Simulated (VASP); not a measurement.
In YbS (rock salt type) the Yb atom of the primitive cell, with all its periodic images, is moved by 0.06 Å along [111].

```
Yb S
1.0
     0.00000    2.84000    2.84000
     2.84000    0.00000    2.84000
     2.84000    2.84000    0.00000
Yb S
1 1
Cartesian
  0.0346 0.0346 0.0346
  2.8400 2.8400 2.8400
```

These are results of PBE, plane waves, standard recommended PAW potentials, 4f in the valence (VASP 6.6.1), not measurements.

Cutoff 448 eV; orbitals from an earlier step on the same cell; potentials Yb S; PREC = Accurate; k-mesh 4×4×4 Γ-centred; Fermi–Dirac smearing of 0.05 eV; no spin polarisation; no spin–orbit coupling.

Q: What force results?

A: The force on it along the displacement is -0.2156 eV/Å, a force constant of 3.59 eV/Å². The cell stands under a pressure of -3.3 GPa, which shifts the constant from its value at the relaxed volume.

```tsv
atom	Fx (eV/Å)	Fy (eV/Å)	Fz (eV/Å)
Yb1	-0.1245	-0.1245	-0.1245
S2	0.1245	0.1245	0.1245
```

The k-mesh is coarse, so these values belong to this mesh and can lie far from the converged ones.

Timing: the VASP run behind this (2 atoms in its input) took 26 s (wall time) on one MPI rank (processor not recorded). The command was `vasp_std`. The host was shared, so the time is rough.
